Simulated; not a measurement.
input.yaml

```yaml
crystal:
  lattice:
    - [3.3209073564, -1.9538080732, 0.0080627385]
    - [3.3209073564, 1.9538080732, 0.0080627385]
    - [-1.8324673986, 0.0, 8.7056366824]
  atoms:
    - { symbol: F, position: [0.0212846922, 0.5354135976, 0.0814094095] }
    - { symbol: F, position: [0.4645864024, 0.9787153078, 0.4185905905] }
    - { symbol: F, position: [0.9787153078, 0.4645864024, 0.9185905905] }
    - { symbol: F, position: [0.5354135976, 0.0212846922, 0.5814094095] }
hamiltonian:
  xc: revpbe
  pseudopotentials:
    kind: paw
    paw:
      F: "pseudopotentials/F.paw"
basis:
  ecutwfc: 420
  fft_grid_basis: typed
kpoints:
  mp_grid: { grid: [9, 9, 4], shift: [0, 0, 0] }
magnetization:
  spin_polarized: false
scf:
  occupations: { method: fermi_dirac, width: 0.05 }
output:
  write_density: true
  write_potential: true
  elf: true
  volumetric_format: npy
```

and its output:

```
Engine: dft, x86_64-unknown-linux-gnu
Pseudopotentials: kind: paw
Pseudopotential: F, paw, valence charge 7, recommended cutoff 420 eV (normal) 
Functional definition: revPBE
  parameter kappa = 1.245
  parameter beta = 0.06672455060314922
  exchange = pbe_x(kappa = kappa, mu = beta*pi^2/3)
  correlation = pbe_c(beta = beta)
Crystal: 4 atoms, lattice volume = 113.029 Å³
Basis set: ecut = 420 eV, 2223 PW (Γ)
Bands: 18, of which v1, the nominal top of the filled ones, is band 14 counted from 1 (13 counted from 0)
Symmetry: 4 space group operations
Space group: C2/c (ITA 15), of the structure as read, at distance tolerance 4.8e-5 Å
k-points: 95 of 324
Non-local potential: F, projectors of the file, l = 0: 2, l = 1: 2, l = 2: 1
PAW form: soft (Blöchl's): semilocal exchange-correlation on the pseudo side does not see the compensation charge
PAW frozen core: F, regenerated for the run's functional, and the local potential with it (the file was generated under x = pbe(κ = 0.804, μ = 0.2195149727645171), c = pbe(β = 0.06672455060314922))
PAW one-centre angular grid: F, 110 points (default); XC on 64 Gauss nodes
Initial density: superposition of atomic densities (neutral atoms: chi_scale 0, normalization atom), corrected by the library's trained network
Initial wavefunctions: pseudopotential atomic-orbital guess
Functional: x = revpbe(κ = 1.245, μ = 0.2195149727645171), c = pbe(β = 0.06672455060314922)
SCF iter   1: F=—  HF=-3228.961944 eV  |F-HF|=—  |Δ(HF+E_count)|=         —  Δρ=2.01e-3  dr2=1.36e-3  ethr=1.77e-3  ⟨swp⟩=4.3  Hψ=7804  notcnv=0
SCF iter   2: F=—  HF=-3228.962114 eV  |F-HF|=—  |Δ(HF+E_count)|=   1.71e-4  Δρ=9.57e-4  dr2=2.64e-4  ethr=4.85e-6  ⟨swp⟩=2.2  Hψ=3755  notcnv=0
SCF iter   3: F=—  HF=-3228.962327 eV  |F-HF|=—  |Δ(HF+E_count)|=   2.13e-4  Δρ=2.73e-4  dr2=3.09e-5  ethr=9.44e-7  ⟨swp⟩=2.0  Hψ=2973  notcnv=0
SCF iter   4: F=—  HF=-3228.962270 eV  |F-HF|=—  |Δ(HF+E_count)|=   5.78e-5  Δρ=2.50e-5  dr2=5.09e-7  ethr=1.10e-7  ⟨swp⟩=2.0  Hψ=3069  notcnv=0
iter 5 did not close the SCF: its close was put off for the readings that it lacked (scf_convergence_deferred on its scf_iter line)
SCF iter   5: F=-3228.962267 eV  HF=-3228.962267 eV  |F-HF|=1.89e-7  |Δ(HF+E_count)|=   2.69e-6  Δρ=6.41e-6  dr2=2.69e-8  ethr=1.82e-9  ⟨swp⟩=2.0  Hψ=2724  notcnv=0
SCF iter   6: F=-3228.962267 eV  HF=-3228.962267 eV  |F-HF|=7.92e-9  |Δ(HF+E_count)|=   1.60e-7  Δρ=7.96e-7  dr2=8.32e-10  ethr=9.60e-11  ⟨swp⟩=1.7  Hψ=5420  notcnv=0
SCF 1 converged in 6 iterations: F = -3228.962267 eV  dr2 = 8.32e-10
WARN: The input density's exchange-correlation potential varies sharply where the density is thin. Do not read a vacuum level from v_tot or v_xc, or from such a field of the output density. On a cell that repeats whose density bears no net charge and no dipole along the vacuum's axis use v_es (v_loc + v_h of the components); under efield.dipole_correction with no amplitude use v_es + v_field, which holds any external_charges[].barrier, or the levels of the report's work_function block, which leave it out; under a non-zero efield.amplitude the vacuum is tilted and has no level; on a cell that repeats and bears such a dipole with no correction it is tilted too, and efield.dipole_correction with no amplitude gives each side of its ramp a level where efield: is served; in a cell that repeats whose density bears a net charge (total_charge, or a fill off its count) it is curved and has none; of a slab under crystal.periodic whose density bears no net charge use v_es, which has a level on each side, short of where the two are joined; of another it falls or rises all the way out and has none; of a slab beside external_charges read slab_vacuum_level instead, which it has where they leave it neutral. The grid or the basis barely resolves most such structure, and the values can differ between equally converged runs; as a rule a tighter scf.convergence.dr2_threshold does not remove it. Where the density itself ripples (under the LDA too) a higher basis.ecutwfc lessens it. The files hold the spikes' plane waves up to the density's cutoff. Files: v_tot and the like, and their columns of v_z.tsv (output.write_potential); v_xc and the like, and their columns of v_comp_z.tsv (output.write_potential_components); where files of the output density stand in their place, no point of their own thin density is over the threshold below, and this is of outcome.potential() and, of a run that writes arrays (npy), the arrays of these names. Measured: with its Gaussian average of σ = 0.25 Å subtracted twice, the exchange-correlation potential is over 0.1 eV at 164 of the grid points where the equally averaged density (valence and model cores) is under 1e-3 e/Å³, and 5.22 eV at the most among them, at an averaged density of 7.3e-4 e/Å³. See output.write_potential in the manual, Limitations
SCF converged after 6 iterations
Free energy (F): -3228.962267 eV
Harris-Foulkes:  -3228.962267 eV  (|F-HF|=7.92e-9)
Internal energy: -3228.962267 eV  (E = F + TS)
E sigma→0 (E₀):  -3228.962267 eV
Fermi energy:    -4.464893 eV
--- Per-component energies (eV) ---
  E_band       = -395.725800
  E_kinetic    = 808.264239
  E_local      = -3524.339832  (includes V_loc(G=0)·N_el)
  E_nonlocal   = 290.617357
  E_hartree    = 1343.069557
  E_xc         = -314.517898
  E_vxc        = -401.159593  (∫ρ·V_xc dr)
  E_paw        = -800.741416  (= ΣΔE_a)
  E_vpaw       = -255.255538  (= ΣTr[D̂ρ^β])
  E_aug_tail   = 0.008218  (compensation charges beyond the density's cutoff)
  E_ewald      = -1031.255852
  E_core_change = -0.066639  (= ΣΔE_core)
  E_smearing   = -0.000000  (= −TS)
  E_closure    = -0.000000  (closes the sum)
  Σ components = -3228.962267   (vs F -3228.962267, Δ=0.00e0)
--- Band table (eV; the first three rows and the last of 95) ---
  k-point 0: bands = ["-30.7137", "-30.7065", "-24.6380", "-24.6085", "-12.1940", "-12.0421", "-9.4302", "-9.4184", "-9.4068", "-9.4022", "-6.1908", "-6.1805", "-6.1517", "-6.1500", "-2.9317", "-2.4917", "2.0082", "3.8982"]
  k-point 1: bands = ["-30.7126", "-30.7075", "-24.6337", "-24.6129", "-12.1721", "-12.0648", "-9.4268", "-9.4159", "-9.4103", "-9.4046", "-6.1848", "-6.1763", "-6.1560", "-6.1559", "-2.8709", "-2.5606", "2.1589", "3.1929"]
  k-point 2: bands = ["-30.7101", "-30.7101", "-24.6233", "-24.6233", "-12.1189", "-12.1189", "-9.4187", "-9.4187", "-9.4105", "-9.4105", "-6.1707", "-6.1707", "-6.1660", "-6.1660", "-2.7204", "-2.7204", "2.5753", "2.5753"]
  k-point 94: bands = ["-30.6977", "-30.6977", "-24.6112", "-24.6112", "-12.0972", "-12.0972", "-9.6428", "-9.6428", "-9.4903", "-9.4903", "-6.3061", "-6.3061", "-6.2117", "-6.2117", "-2.6399", "-2.6399", "5.5594", "5.5594"]
```

Launched by

```sh
dft run input.yaml --threads 2 --pin off --max-ram 5120MiB --backend cpu --events-out ev --progress --plain --runs-dir out
```

On 2 threads of Intel(R) Xeon(R) Platinum 8175M CPU @ 2.50GHz (Skylake/Cascade Lake) (shared host) this took about 5.9 s of wall time and 11 s of CPU time.
